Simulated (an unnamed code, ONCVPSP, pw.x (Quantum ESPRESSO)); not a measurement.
## H (Z = 1): does the ONCV potential hold in the solid?

| Quantity | Value |
| --- | --- |
| Element | H (Z = 1) |
| Generator | ONCVPSP 4.0.1 |
| Type | optimised norm-conserving Vanderbilt (ONCV) |
| Functional | PBE |
| Relativity | scalar-relativistic |
| Frozen core | none |
| Valence charge | 1 |
| Reference configuration | 1s1 |
| Partial waves | 1s: rc 0.75 bohr, ncon 3, nbas 7, qcut 7.4 1/bohr, 1 projector; p scattering state at 0.02 Ha: rc 0.75 bohr, ncon 3, nbas 7, qcut 12.9 1/bohr, 1 projector |
| Local potential | polynomial inside 0.70 bohr (lpopt 5, dvloc0 -1 Ha) |
| Core correction | none |

Atomic tests: cutoffs needed: 22 Ha and 63 Ha (the cutoffs (Ha) at which the residual kinetic energy of the hardest occupied pseudo-wave falls to 1 and 0.1 mHa per electron); ghost test: no bound ghost flagged; no localised positive-energy state flagged.

Crystal test: bcc H in pw.x 7.5, no spin, 18³ k-points, Fermi–Dirac smearing 0.01 Ry, cutoffs 145/580 Ry. The reference is all-electron LAPW (unnamed code) with the same functional, mesh and smearing; V0 and B0 come from Birch–Murnaghan fits to the pressures at five volumes. Errors are pseudo minus all-electron; Δ is the rms difference of the E(V) curves that follow from these fits, minima aligned, over ±6 % about the mean V0. Mesh and smearing are coarse, so the numbers serve the comparison and aren't converged zero-temperature values; the lattice is a test structure that the element need not adopt.

```json
{"V (Å³/atom)": "2.881", "P all-electron (GPa)": "3.34", "P pseudo (GPa)": "2.02"}
{"V (Å³/atom)": "2.957", "P all-electron (GPa)": "0.38", "P pseudo (GPa)": "-0.86"}
{"V (Å³/atom)": "3.033", "P all-electron (GPa)": "-2.27", "P pseudo (GPa)": "-3.45"}
{"V (Å³/atom)": "3.109", "P all-electron (GPa)": "-4.64", "P pseudo (GPa)": "-5.76"}
{"V (Å³/atom)": "3.185", "P all-electron (GPa)": "-6.78", "P pseudo (GPa)": "-7.84"}
```

All-electron: a0 = 1.811 Å (V0 = 2.97 Å³/atom), B0 = 107.8 GPa.

Pseudopotential: mean pressure error (GPa): -1.19; a0 (Å): 1.804; a0 error (%): -0.38; B0 error (%): +1.3; Δ (meV/atom): 0.8.

Q: At the middle volume, how do free energy and pressure move when the wave cutoff is lowered (ecutrho kept at four times it)?

A:

| cutoff (Ry) | shift of F (meV/atom) | shift of P (GPa) |
| --- | --- | --- |
| 65 | +2.7 | -0.35 |
| 87 | +1.5 | +0.11 |
| 116 | +0.9 | -0.03 |

The run at the middle volume (195 k-points, 3 iterations) took about 10 s on one core of a shared host (Intel(R) Xeon(R) Processor @ 2.60GHz, 24 threads, 31 GiB, load 15).
